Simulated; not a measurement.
The calculation used DFT PBE, scalar-relativistic, plane waves, PAW, and for the lanthanide a 4f-in-core norm-conserving potential. All cells share a 690 eV cutoff and Γ-centred k meshes spaced about 0.3 Å⁻¹ or finer (0.25 for metals, 2π included). Collinear spin where magnetic atoms keep a moment.

All energies are static (0 K, no zero-point motion).

Two relaxed structures of Tb₄WO:

A. (ferromagnetic moments up to 0.7 μB)

```
CELL_PARAMETERS angstrom
3.43951 0.00000 0.00000
-1.71975 2.97870 0.00000
0.00000 0.00000 13.59652
ATOMIC_POSITIONS crystal
Tb 0.33333 0.66667 0.89791
Tb 0.33333 0.66667 0.33436
Tb 0.66667 0.33333 0.66564
Tb 0.66667 0.33333 0.10209
W 0.00000 0.00000 0.50000
O 0.00000 0.00000 0.00000
```

B. (ferromagnetic moments up to 0.9 μB)

```
CELL_PARAMETERS angstrom
3.38636 0.00000 0.00000
-1.69318 2.93268 0.00000
0.00000 0.00000 13.98439
ATOMIC_POSITIONS crystal
Tb 0.66667 0.33333 0.61340
Tb 0.00000 0.00000 0.83679
Tb 0.00000 0.00000 0.16321
Tb 0.66667 0.33333 0.38660
W 0.66667 0.33333 0.00000
O 0.00000 0.00000 0.50000
```

**Question.** Which would you expect to be lower, and how large is the difference?

**Answer.** A is lower, by 103 meV/atom. A has space group P-3m1 (No. 164), 23.2 Å³/atom and no gap on its mesh; B has space group P-6m2 (No. 187), 23.1 Å³/atom and no gap. Counting Tb or W atoms around O (for each partner element, those within 1.25 times its shortest distance or 1.15 times the sum of covalent radii, where it is the nearest in units of that sum or under 1.3), A and B both have O 6. Both come from trial cells of a structure search.

These runs have no spin–orbit coupling, which can matter for W. Another magnetic order may lie lower. Cells relaxed within their symmetry can be saddle points.

The lanthanide is trivalent by construction, without f bands, f moments or other valences.

Cost: of two of the runs behind this (PBE cell relaxation; inputs of 6 atoms), the shorter took 8.8 min of wall time and the longer 12 min, on one thread of Intel Xeon Platinum 8488C (Sapphire Rapids). Launch command: `dft run input.yaml --threads 1 --pin off --max-ram 2816MiB --backend cpu --events-out ev --progress --plain --runs-dir out`. The hosts were shared with other jobs. The program was a development build.
